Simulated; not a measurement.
# MnSi (F-43m): a series of runs, part 2 of 2

Earlier steps stand in the parts before.

### Step 3. Relaxation of cell and atoms, B3LYP, collinear spin, ferromagnetic start

Input file input:

```
crystal:
  lattice:
    - [0.0, 2.5272246, 2.5272246]
    - [2.5272246, 0.0, 2.5272246]
    - [2.5272246, 2.5272246, 0.0]
  atoms:
    - { symbol: Mn, position: [0.0, 0.0, 0.0], spin: 4.0 }
    - { symbol: Si, position: [0.25, 0.25, 0.25] }
hamiltonian:
  xc: b3lyp
  pseudopotentials: { kind: paw }
magnetization:
  spin_polarized: true
kpoints:
  mp_grid: { grid: [5, 5, 5] }
scf:
  occupations: { method: fermi_dirac, width: 0.05 }
output:
  forces: true
  stress: true
  eigenvalues: true
relax:
  f_tol: 0.01
  max_steps: 40
  cell: { stress_tol: 0.05 }
```

Potentials or basis: built-in PAW.

Log:

```text
GPUs: using 1 of 1 available (devices: 1).
Engine: dft, x86_64-unknown-linux-gnu
Pseudopotentials: kind: paw
Pseudopotential: Mn, paw, valence charge 15, recommended cutoff 420 eV (normal), Mn.paw
Pseudopotential: Si, paw, valence charge 4, recommended cutoff 420 eV (normal), Si.paw
Functional definition: B3LYP
  parameter a0 = 0.2
  parameter ax = 0.72
  parameter ac = 0.81
  exchange = (1 - a0 - ax)*slater_x + ax*b88_x + a0*exact_x
  correlation = (1 - ac)*vwn_rpa_c + ac*lyp_c
device memory: the entry about to start is reckoned to put 0.7 GiB on a device that reports 34.1 GiB free (of which the cap on the GPU budget leaves the run 18.0 GiB)
GPU FFT provider: cuFFT
GPU libraries: cuBLAS 13.8.2, cuFFT 12.4.0, cuSOLVER 12.3.4
Crystal: 2 atoms, lattice volume = 32.282 Å³
Basis set: ecut = 420 eV, 609 PW (Γ), exchange–correlation on 48×48×48 points (8 copies of the dense FFT grid, shifted against one another)
Bands: 16, of which v1, the nominal top of the filled ones, is band 10 counted from 1 (9 counted from 0)
Symmetry: 24 space group operations
Space group: F-43m (ITA 216), of the structure as read, at distance tolerance 3.2e-5 Å
Magnetic group: BNS 216.74 (UNI 1576), of the structure as read, at distance tolerance 3.2e-5 Å
k-points: 10 of 125 (time reversal used)
Non-local potential: Mn, projectors of the file, l = 0: 3, l = 1: 2, l = 2: 3, l = 3: 1
Non-local potential: Si, projectors of the file, l = 0: 2, l = 1: 2, l = 2: 2
PAW form: soft (Blöchl's): semilocal exchange-correlation on the pseudo side does not see the compensation charge
PAW frozen core: Mn, regenerated for the run's functional, and the local potential with it (the file was generated under x = pbe(κ = 0.804, μ = 0.2195149727645171), c = pbe(β = 0.06672455060314922))
[... 698 lines left out ...]
  E_vxc        = -151.991413  (∫ρ·V_xc dr)
  E_exx        = -62.756097  (= α·E_x^exact, valence–valence)
  E_paw        = -1795.775435  (= ΣΔE_a)
  E_vpaw       = -260.505312  (= ΣTr[D̂ρ^β])
  E_aug_tail   = -0.000003  (compensation charges beyond the density's cutoff)
  E_ewald      = -1510.710107
  E_core_change = -0.146170  (= ΣΔE_core)
  E_smearing   = -0.006387  (= −TS)
  E_closure    = -0.000000  (closes the sum)
  Σ components = -4543.182635   (vs F -4543.182635, Δ=0.00e0)
--- Forces (eV/Å), atoms counted from 1 ---
  atom   1  Mn     0.00000000    -0.00000000     0.00000000
  atom   2  Si    -0.00000000     0.00000000     0.00000000
  max |Σ_I F_I| component: 7.34e-17 eV/Å
--- Stress (GPa, compression-positive) ---
        0.010994       0.000000       0.000000
        0.000000       0.010994      -0.000000
        0.000000       0.000000       0.010994
  P = ⅓ Tr σ = 0.0110 GPa (0.110 kbar)
--- Band table (eV; the first three rows and the last of 20) ---
  k-point 0 ↑: bands = ["-79.8588", "-47.5581", "-47.5581", "-47.5581", "-3.4314", "1.4747", "1.4747", "1.4747", "1.9071", "1.9071", "11.1685", "11.1685", "11.1685", "12.7021", "13.5106", "13.5106"]
  k-point 1 ↑: bands = ["-79.8588", "-47.5589", "-47.5583", "-47.5583", "-2.9750", "1.4428", "1.5412", "1.5412", "1.9167", "1.9167", "7.9339", "10.3851", "10.3851", "12.8431", "14.3187", "14.3187"]
  k-point 2 ↑: bands = ["-79.8587", "-47.5595", "-47.5584", "-47.5584", "-1.9881", "1.5584", "1.5584", "1.7958", "2.0447", "2.0447", "3.9189", "9.5712", "9.5712", "12.5512", "14.2468", "14.2468"]
  k-point 9 ↓: bands = ["-74.9550", "-42.3832", "-42.3820", "-42.3807", "-2.0539", "2.8484", "3.7720", "4.7928", "7.6643", "8.3258", "9.1719", "9.5237", "10.3458", "14.3286", "14.7305", "15.4636"]
--- Relaxed structure (7 steps of the walk, 7 accepted, 2 SCFs on fresh bases) ---
  F+E_penalty+E_count = -4543.18263460 eV   max|allowed force component| = 1.761e-16 eV/Å   (the final SCF, on the basis selected at the relaxed cell)
  cell:  # Å, volume = 46.9019 Å³
    - [-2.6515134163612363e-33, 2.862333543367021, 2.862333543367021]
    - [2.862333543367021, -2.5573140529952515e-34, 2.862333543367021]
    - [2.862333543367021, 2.862333543367021, -9.945605178932261e-34]
  atoms:
    - { symbol: Mn, position: [-8.478063497525307e-34, 7.334953812465715e-34, 7.652484280537825e-34] }
    - { symbol: Si, position: [0.24999999999999997, 0.24999999999999997, 0.24999999999999997] }
```

It took 2.2 min on 1 × NVIDIA H100 80GB HBM3 with 2 threads of AMD EPYC 7R13 (Zen 3), shared host; peak memory 1.7 GiB.

What came out:

```
Free energy                            : -4543.1826 eV
Relaxed volume                         : 23.45 Å³/atom
Relaxed cell                           : a = 4.048 Å, b = 4.048 Å, c = 4.048 Å, α = 60.00°, β = 60.00°, γ = 60.00°
Space group after relaxing (to 0.05 Å) : F-43m (No. 216)
Energy gained by relaxing              : 561.3 meV/atom
Ionic steps                            : 9
Pressure after relaxing                : 0.0 GPa
Band gap on the k mesh                 : none (metal or under the smearing width)
Net moment                             : 3.00 μB per cell
Absolute moment                        : 4.80 μB per cell
Site moments                           : Mn +3.71; Si -0.48 μB
```

Step by step:
```
step  energy change (eV)  largest force (eV/Å)  volume (Å³)
   1              0.0000                0.0000        32.28
   2             -0.6619                0.0000        36.61
   3             -1.0280                0.0000        41.99
   4             -1.0877                0.0000        45.07
   5             -1.0894                0.0000        45.81
   6             -1.1190                0.0000        45.81
   7             -1.1222                0.0000        46.65
   8             -1.1223                0.0000        46.90
   9             -1.1226                0.0000        46.90
```

Final structure:
```
CELL_PARAMETERS angstrom
0.00000 2.86233 2.86233
2.86233 0.00000 2.86233
2.86233 2.86233 0.00000
ATOMIC_POSITIONS crystal
Mn 0.00000 0.00000 0.00000
Si 0.25000 0.25000 0.25000
```

Levels at points of the mesh, in eV from the Fermi level:
Spin up:
```tsv
k point	band 9	band 10	band 11	band 12	band 13	band 14
(0.00, 0.00, 0.00)	-3.89	-3.89	5.37	5.37	5.37	6.91
```
Spin down:
```
           k point  band 5  band 6  band 7  band 8  band 9  band 10  band 11  band 12
(0.00, 0.00, 0.00)   -9.90   -1.06   -1.06   -1.06    3.05     3.05     6.79     6.79
```

Caveat: the k mesh is coarse (spacing up to 0.43 Å⁻¹), so the values aren't converged, least of all with exact exchange; the magnetic or orbital state may not be the lowest; the volume moved by over 15 %; the plane-wave basis is chosen anew once the cell has moved, so the energies of steps on either side of that aren't comparable; the PAW data sets come from PBE, with cores solved anew for the run's functional, which leaves a small shift of forces and pressure.

### Step 4. Relaxation of cell and atoms, HSE06, collinear spin, ferromagnetic start

input, as its differences from that of step 3:

```diff
@@ -9,3 +9,3 @@
 hamiltonian:
-  xc: b3lyp
+  xc: hse06
   pseudopotentials: { kind: paw }
```

Wall time 2 min (1 × NVIDIA H100 80GB HBM3 with 2 threads of AMD EPYC 7R13 (Zen 3), shared host); peak memory 1.7 GiB.

It converged, with:

| Property | Result |
| --- | --- |
| Free energy | -4532.7793 eV |
| Relaxed volume | 23.13 Å³/atom |
| Relaxed cell | a = 4.029 Å, b = 4.029 Å, c = 4.029 Å, α = 60.00°, β = 60.00°, γ = 60.00° |
| Space group after relaxing (to 0.05 Å) | F-43m (No. 216) |
| Energy gained by relaxing | 528.8 meV/atom |
| Ionic steps | 9 |
| Pressure after relaxing | 0.0 GPa |
| Band gap on the k mesh | none (metal or under the smearing width) |
| Net moment | 3.00 μB per cell |
| Absolute moment | 5.03 μB per cell |
| Site moments | Mn +3.83; Si -0.52 μB |

Step by step:
```csv
step,energy change (eV),largest force (eV/Å),volume (Å³)
1,0.0000,0.0000,32.28
2,-0.7189,0.0000,37.36
3,-1.0034,0.0000,42.74
4,-1.0323,0.0000,45.03
5,-1.0328,0.0000,45.47
6,-1.0556,0.0000,45.47
7,-1.0572,0.0000,46.10
8,-1.0572,0.0000,46.26
9,-1.0576,0.0000,46.26
```

Final structure:
```cif
data_structure
_symmetry_space_group_name_H-M 'P 1'
_symmetry_Int_Tables_number 1
_cell_length_a 4.0294
_cell_length_b 4.0294
_cell_length_c 4.0294
_cell_angle_alpha 60.000
_cell_angle_beta 60.000
_cell_angle_gamma 60.000
_cell_volume 46.26
loop_
_atom_site_label
_atom_site_type_symbol
_atom_site_fract_x
_atom_site_fract_y
_atom_site_fract_z
_atom_site_occupancy
Mn1 Mn 0.00000 0.00000 0.00000 1
Si1 Si 0.25000 0.25000 0.25000 1
```

Levels at points of the mesh, in eV from the Fermi level:
Spin up:
```tsv
k point	band 8	band 9	band 10	band 11	band 12	band 13	band 14	band 15
(0.00, 0.00, 0.00)	-4.48	-4.08	-4.08	5.37	5.37	5.37	6.80	7.56
```
Spin down:
```
           k point  band 5  band 6  band 7  band 8  band 9  band 10  band 11  band 12
(0.00, 0.00, 0.00)   -9.94   -0.65   -0.65   -0.65    3.28     3.28     6.65     6.98
```

Caveat: the k mesh is coarse (spacing up to 0.43 Å⁻¹), so the values aren't converged, least of all with exact exchange; the magnetic or orbital state may not be the lowest; the volume moved by over 15 %; the plane-wave basis is chosen anew once the cell has moved, so the energies of steps on either side of that aren't comparable; the PAW data sets come from PBE, with cores solved anew for the run's functional, which leaves a small shift of forces and pressure.

### Step 5. Relaxation of cell and atoms, HSE03, collinear spin, ferromagnetic start

input, as its differences from that of step 4:

```diff
@@ -9,3 +9,3 @@
 hamiltonian:
-  xc: hse06
+  xc: { exchange: pbe, correlation: pbe, exx: { coeff: 0.25, omega: 0.3 } }
   pseudopotentials: { kind: paw }
@@ -21,2 +21,6 @@
   eigenvalues: true
+  write_density: true
+  write_potential: true
+  elf: true
+  volumetric_format: npy
 relax:
```

It took 2.1 min on 1 × NVIDIA H100 80GB HBM3 with 2 threads of AMD EPYC 7R13 (Zen 3), shared host; peak memory 1.7 GiB.

The run converged. Its results:

- Free energy: -4532.7847 eV
- Relaxed volume: 23.11 Å³/atom
- Relaxed cell: a = 4.028 Å, b = 4.028 Å, c = 4.028 Å, α = 60.00°, β = 60.00°, γ = 60.00°
- Space group after relaxing (to 0.05 Å): F-43m (No. 216)
- Energy gained by relaxing: 524.1 meV/atom
- Ionic steps: 9
- Pressure after relaxing: 0.0 GPa
- Band gap on the k mesh: none (metal or under the smearing width)
- Net moment: 3.00 μB per cell
- Absolute moment: 5.00 μB per cell
- Site moments: Mn +3.81; Si -0.51 μB

Step by step:
```
step  energy change (eV)  largest force (eV/Å)  volume (Å³)
   1              0.0000                0.0000        32.28
   2             -0.7049                0.0000        37.27
   3             -0.9975                0.0000        42.85
   4             -1.0231                0.0000        45.01
   5             -1.0236                0.0000        45.43
   6             -1.0462                0.0000        45.43
   7             -1.0477                0.0000        46.07
   8             -1.0477                0.0000        46.22
   9             -1.0482                0.0000        46.22
```

Final structure:
```
CELL_PARAMETERS angstrom
0.00000 2.84843 2.84843
2.84843 0.00000 2.84843
2.84843 2.84843 0.00000
ATOMIC_POSITIONS crystal
Mn 0.00000 0.00000 0.00000
Si 0.25000 0.25000 0.25000
```

Levels at points of the mesh, in eV from the Fermi level:
Spin up:
```csv
k point,band 8,band 9,band 10,band 11,band 12,band 13,band 14,band 15
"(0.00, 0.00, 0.00)",-4.29,-3.90,-3.90,5.23,5.23,5.23,6.69,7.42
```
Spin down:
| k point | band 5 | band 6 | band 7 | band 8 | band 9 | band 10 | band 11 | band 12 |
| --- | --- | --- | --- | --- | --- | --- | --- | --- |
| (0.00, 0.00, 0.00) | -9.73 | -0.53 | -0.53 | -0.53 | 3.12 | 3.12 | 6.57 | 6.83 |

Caveat: the k mesh is coarse (spacing up to 0.43 Å⁻¹), so the values aren't converged, least of all with exact exchange; the magnetic or orbital state may not be the lowest; the volume moved by over 15 %; the plane-wave basis is chosen anew once the cell has moved, so the energies of steps on either side of that aren't comparable; the PAW data sets come from PBE, with cores solved anew for the run's functional, which leaves a small shift of forces and pressure.

### Step 6. The runs side by side

```csv
task,level,cell,gap on the mesh (eV),pressure (GPa),moment (μB),relaxed volume (Å³/atom)
single point,B3LYP,as given,none,26.5,2.33,-
relaxation of cell and atoms,B3LYP,relaxed,none,0.0,3.00,23.45
relaxation of cell and atoms,HSE06,relaxed,none,0.0,3.00,23.13
relaxation of cell and atoms,HSE03,relaxed,none,0.0,3.00,23.11
```

Alike in all rows: potentials or basis built-in PAW; spin collinear, ferromagnetic start; k mesh 5 × 5 × 5; cutoff (eV) 420; smearing fermi-dirac 0.05 eV; the mesh is coarse, so values aren't converged.

Caveats: all runs use coarse meshes; the magnetic or orbital state may not be the lowest; the PAW data sets come from PBE, with cores solved anew for the run's functional, which leaves a small shift of forces and pressure; the volume moved by over 15 % (some runs); the plane-wave basis is chosen anew once the cell has moved, so the energies of steps on either side of that aren't comparable (some runs); so large a pressure means that the cell lies far from this level's equilibrium, or that cutoff or potentials fall short (some runs); the thresholds are loose for stress (some runs).

Total energies depend on the potentials used, so only differences within one code and one set of settings carry meaning.
